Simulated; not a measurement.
An input:

```yaml
crystal:
  lattice:
    - [3.7131701639, 0.0, 0.0]
    - [-1.856585082, 3.2156996905, 0.0]
    - [0.0, 0.0, 6.0636068777]
  atoms:
    - { symbol: Na, position: [0.3333333333, 0.6666666667, 0.25] }
    - { symbol: Na, position: [0.6666666667, 0.3333333333, 0.75] }
hamiltonian:
  xc: r2scan
  pseudopotentials:
    kind: paw
    paw:
      Na: "pseudopotentials/Na.paw"
basis:
  ecutwfc: 500
  fft_grid_basis: typed
kpoints:
  mp_grid: { grid: [11, 11, 6], shift: [0, 0, 0] }
magnetization:
  spin_polarized: false
scf:
  occupations: { method: fermi_dirac, width: 0.1 }
  lower_state_search: "off"
output:
  stress: true
```

Terminal output

```
Engine: dft, x86_64-unknown-linux-gnu
Pseudopotentials: kind: paw
Pseudopotential: Na, paw, valence charge 9, recommended cutoff 500 eV (meta_gga) 
Functional definition: r2SCAN
  parameter k0 = 0.174
  parameter k1 = 0.065
  parameter a1 = 4.9479
  exchange = r2scan_x(k0 = k0, k1 = k1, a1 = a1)
  correlation = r2scan_c
Crystal: 2 atoms, lattice volume = 72.402 Å³
Basis set: ecut = 500 eV, 1811 PW (Γ), exchange–correlation on 120×120×180 points (64 copies of the dense FFT grid, shifted against one another)
Bands: 13, of which v1, the nominal top of the filled ones, is band 9 counted from 1 (8 counted from 0)
Symmetry: 24 space group operations
Space group: P63/mmc (ITA 194), of the structure as read, at distance tolerance 4.2e-5 Å
k-points: 64 of 726
Non-local potential: Na, projectors of the file, l = 0: 3, l = 1: 2, l = 2: 1
PAW form: soft (Blöchl's): semilocal exchange-correlation on the pseudo side does not see the compensation charge
PAW frozen core: Na, regenerated for the run's functional (the file was generated under x = pbe(κ = 0.804, μ = 0.2195149727645171), c = pbe(β = 0.06672455060314922))
PAW one-centre angular grid: Na, 302 points (default); XC on 339 of its mesh's 2595 points in the sphere
Initial density: superposition of atomic densities (neutral atoms: chi_scale 0, normalization atom), corrected by the library's trained network
Initial wavefunctions: pseudopotential atomic-orbital guess
Functional: x = r2scan, c = r2scan; τ floored in thin density (d = 2e-4 eV/Å³)
SCF iter   1: F=-2977.228510 eV  HF=-2977.245410 eV  |F-HF|=1.69e-2  |Δ(HF+E_count)|=         —  Δρ=7.29e-3  dr2=1.71e-2  dr2_τ=2.46e-4  ethr=1.77e-3  ⟨swp⟩=4.2  Hψ=4430  notcnv=0
SCF iter   2: F=-2977.236488 eV  HF=-2977.236562 eV  |F-HF|=7.37e-5  |Δ(HF+E_count)|=   8.85e-3  Δρ=2.44e-3  dr2=2.25e-3  dr2_τ=6.10e-4  ethr=9.51e-5  ⟨swp⟩=2.0  Hψ=2402  notcnv=0
SCF iter   3: F=-2977.237201 eV  HF=-2977.236965 eV  |F-HF|=2.36e-4  |Δ(HF+E_count)|=   4.03e-4  Δρ=6.36e-4  dr2=1.82e-4  dr2_τ=3.55e-5  ethr=1.25e-5  ⟨swp⟩=2.0  Hψ=1670  notcnv=0
SCF iter   4: F=-2977.237220 eV  HF=-2977.237218 eV  |F-HF|=1.58e-6  |Δ(HF+E_count)|=   2.53e-4  Δρ=8.18e-5  dr2=7.34e-6  dr2_τ=3.72e-7  ethr=1.01e-6  ⟨swp⟩=2.1  Hψ=1268  notcnv=0
SCF iter   5: F=-2977.237222 eV  HF=-2977.237222 eV  |F-HF|=3.53e-7  |Δ(HF+E_count)|=   4.40e-6  Δρ=2.34e-5  dr2=8.18e-7  dr2_τ=2.72e-8  ethr=4.08e-8  ⟨swp⟩=1.8  Hψ=915  notcnv=0
SCF iter   6: F=-2977.237222 eV  HF=-2977.237222 eV  |F-HF|=2.67e-8  |Δ(HF+E_count)|=   2.96e-7  Δρ=5.79e-6  dr2=1.75e-8  dr2_τ=2.00e-9  ethr=5.56e-10  ⟨swp⟩=3.8  Hψ=2339  notcnv=0
SCF 1 converged in 6 iterations: F = -2977.237222 eV  dr2 = 1.75e-8
SCF converged after 6 iterations
Free energy (F): -2977.237222 eV
Harris-Foulkes:  -2977.237222 eV  (|F-HF|=2.67e-8)
Internal energy: -2977.203620 eV  (E = F + TS)
E sigma→0 (E₀):  -2977.220421 eV
Entropy (-TS):   -0.033602 eV (-16.801 meV/atom)
Fermi energy:    1.878436 eV
--- Per-component energies (eV) ---
  E_band       = -502.054716
  E_kinetic    = 240.425185
  E_local      = -2877.616132  (includes V_loc(G=0)·N_el)
  E_nonlocal   = 231.854410
  E_hartree    = 1053.570568
  E_xc         = -71.569178
  E_vxc        = -107.670995  (∫ρ·V_xc dr)
  E_paw        = -535.493222  (= ΣΔE_a)
  E_vpaw       = -105.858021  (= ΣTr[D̂ρ^β])
  E_aug_tail   = -0.000001  (compensation charges beyond the density's cutoff)
  E_vtau       = 9.669002  (kinetic-family band-sum trace: ∫τ·v_τ [+ j·A + Jᵃ·Aᵃ] dr)
  E_ewald      = -1018.322715
  E_core_change = -0.052535  (= ΣΔE_core)
  E_smearing   = -0.033602  (= −TS)
  E_closure    = -0.000000  (closes the sum)
  Σ components = -2977.237222   (vs F -2977.237222, Δ=0.00e0)
--- Stress (GPa, compression-positive) ---
        0.305982       0.000000       0.000000
        0.000000       0.305982       0.000000
        0.000000       0.000000       0.495896
  P = ⅓ Tr σ = 0.3693 GPa (3.693 kbar)
```

Command:

```sh
dft run input.yaml --threads 1 --pin off --max-ram 3584MiB --backend cpu --events-out ev --progress --plain --runs-dir out
```

On 1 thread of Intel(R) Xeon(R) Platinum 8259CL CPU @ 2.50GHz (Skylake/Cascade Lake) (shared host) this took about 11 s of wall time and 11 s of CPU time.
